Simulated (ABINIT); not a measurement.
Runs of ABINIT 10.8.3 (patched build) on TbN. It takes space group Fm-3m (No. 225, cubic). The conventional cell has a = 4.933 Å, b = 4.933 Å, c = 4.933 Å, α = 90.00°, β = 90.00°, γ = 90.00°. Around Tb (site symmetry m-3m) lie 6 N at 2.47 Å. N (site symmetry m-3m) is surrounded by 6 Tb at 2.47 Å. The cell comes from a database or a generator and needn't be the stable form of this composition.

```tsv
level	potentials or basis	U	gap on the mesh (eV)	moment (μB)
LDA+U	JTH PAW LDA v2.0	Tb f U = 1 eV	none	0.05
PBEsol+U	JTH PAW PBE v2.0	Tb f U = 8 eV	none	6.28
LDA+U	JTH PAW LDA v2.0	Tb f U = 6 eV	none	6.00
LDA+U	JTH PAW LDA v2.0	Tb f U = 3 eV	none	(a)
LDA+U	JTH PAW LDA v2.0	Tb f U = 8 eV	none	6.00
PBE+U	JTH PAW PBE v2.0	Tb f U = 8 eV	none	6.00
```

Alike in all rows: task single point; spin collinear, ferromagnetic start; cell as given; k mesh 7 × 7 × 7; cutoff (eV) 680; smearing gaussian 0.05 eV.

Question: Fill in the values left out.

Answer: (a) 1.29.

Caveats: the magnetic or orbital state may not be the lowest; spin-orbit coupling is left out, which moves the levels of the heavy elements; the moment fell far below its start of 6 μB, so a state of higher moment may lie lower in energy (some runs).

A k mesh can miss the band edges, and the runs leave out spin-orbit coupling on Tb.

A gap of «none» marks a metal or a gap under the smearing width.

Wall-clock times with 2 atoms in the input: PBE+U single point, 77 s; LDA+U single point (4 runs), 60 s to 1.7 min each; PBEsol+U single point, 2.2 min. They ran on one thread of Arm Neoverse V2. Launch command: `abinit run.abi > log 2>&1`. The times give a sense of scale, and aren't a controlled comparison. The hosts were shared with other jobs, which can slow a run.
